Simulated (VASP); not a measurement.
## GaAs in VASP 6.6.1, single-point calculation

INCAR

```
LREAL = .FALSE.
LCHARG = .FALSE.
ISMEAR = -1
ENCUT = 520
SIGMA = 0.02
GGA = PE
LASPH = .TRUE.
NELM = 84
PREC = Accurate
ALGO = Eigenval
EDIFF = 1E-7
LWAVE = .FALSE.
IBRION = -1
NSW = 0
ISIF = 2
NBANDS = 16
```

KPOINTS

```
KPOINTS created by Atomic Simulation Environment
0
Gamma
8 8 8
0 0 0
```

POSCAR

```
Ga As
 1.0000000000000000
    -0.0094436170000000    2.8236414786999999    2.8236414786999999
     2.8236414786999999   -0.0094436170000000    2.8236414786999999
     2.8236414786999999    2.8236414786999999   -0.0094436170000000
 Ga  As
   1   1
Cartesian
 -0.0010104280125176 -0.0010104280125176 -0.0010104280125176
  1.4104702631125179  1.4104702631125177  1.4104702631125181
```

The recommended PBE PAW datasets give the neutral cell 18 valence electrons.

Command

```
mpirun -np 1 vasp_std
```

**Question.** How does this run end, and what does it give?

**Answer.** It converged. Results: gap between bands v and c on the k mesh -62.05 eV (bands overlap: a metal); least direct gap on the k mesh -29.64 eV; pressure 483.3 GPa; largest force 4.13 eV/Å. Band v is the last that the valence electrons fill when counted band by band, and c is the next.

OSZICAR

```
N       E                     dE             d eps       ncg     rms          rms(c)
EIG:   1     0.123449651565E+04    0.12345E+04    0.00000E+00     0   0.000E+00
EIG:   2     0.123449651565E+04   -0.20464E-10    0.00000E+00     0   0.000E+00
EIG:   3     0.123449651565E+04   -0.36380E-11    0.00000E+00     0   0.000E+00
EIG:   4     0.123449651565E+04   -0.15916E-10    0.00000E+00     0   0.000E+00
EIG:   5     0.123449651565E+04    0.38199E-10    0.00000E+00     0   0.000E+00    0.927E+01
EIG:   6     0.159140640585E+04    0.35691E+03    0.00000E+00     0   0.000E+00    0.574E+01
EIG:   7     0.184371352445E+04    0.25231E+03    0.00000E+00     0   0.000E+00    0.718E+00
EIG:   8     0.184651662293E+04    0.28031E+01    0.00000E+00     0   0.000E+00    0.298E-01
EIG:   9     0.184651970774E+04    0.30848E-02    0.00000E+00     0   0.000E+00    0.271E-01
EIG:  10     0.184652346075E+04    0.37530E-02    0.00000E+00     0   0.000E+00    0.106E-02
EIG:  11     0.184652346618E+04    0.54233E-05    0.00000E+00     0   0.000E+00    0.374E-03
EIG:  12     0.184652346654E+04    0.35888E-06    0.00000E+00     0   0.000E+00    0.329E-04
EIG:  13     0.184652346657E+04    0.30623E-07    0.00000E+00     0   0.000E+00
   1 F= 0.18465235E+04 E0= 0.18465248E+04  d E =-.271740E-02
```

These settings aren't sound, so the numbers aren't properties of the crystal.

The fault: no self-consistency without orbitals.

On sound settings PBE gives a gap of 0.49 eV on its mesh and a pressure of 3.3 GPa for the intended cell. This run's energy (σ→0) differs from it by 927387 meV an atom.

Cost: the VASP run behind this (2 atoms in its input) took 9.1 s (wall time) on one MPI rank of Intel Xeon Platinum 8488C. The host was shared with other jobs, which can slow a run.
